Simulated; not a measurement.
YN (zincblende), relaxed with r2SCAN: space group F-43m (No. 216), cubic; conventional cell a = 5.267 Å, 18.27 Å³ an atom. Around Y lie 4 N at 2.28 Å; around N lie 4 Y at 2.28 Å. One-shot G0W0@PBE on a 6×6×6 mesh (contour deformation, no spin-orbit coupling), from a PBE gap of 2.082 eV over the mesh points (the G0W0 gap is indirect on the mesh); the number N of bands summed and the screening cutoff rise together. All values are calculated for a non-magnetic cell, which may be hypothetical.

```tsv
N	cutoff (eV)	1000/N	G0W0 gap (eV)
90	100	11.111	2.437
208	180	4.808	2.619
```

Problem. Lay a straight line in 1000/N through these rows.

Solution. The slope is -0.0289 eV per unit of 1000/N and the intercept 2.758 eV.

Problem. Predict the gap at N = 396 (260 eV).

Solution. 2.758 + (-0.0289) × 2.525 = 2.685 eV; the run gives 2.686 eV, +0.001 eV from the line.

Problem. With that run's result added, what limit do the last two rows suggest?

Solution. Their slope is (2.686 − 2.619)/(2.525 − 4.808) = -0.0293, which meets 1/N = 0 at 2.76 eV, against 2.758 eV from the first line. The two lines nearly agree; the k mesh isn't extrapolated.

Run times: 3 timed runs behind this (inputs of 2 atoms) took 9.6 to 17 s of wall time each, on one NVIDIA H100 GPU, with 2 threads of AMD EPYC 7R13 (Zen 3). The hosts were shared, so the times are rough. The program was a development build.
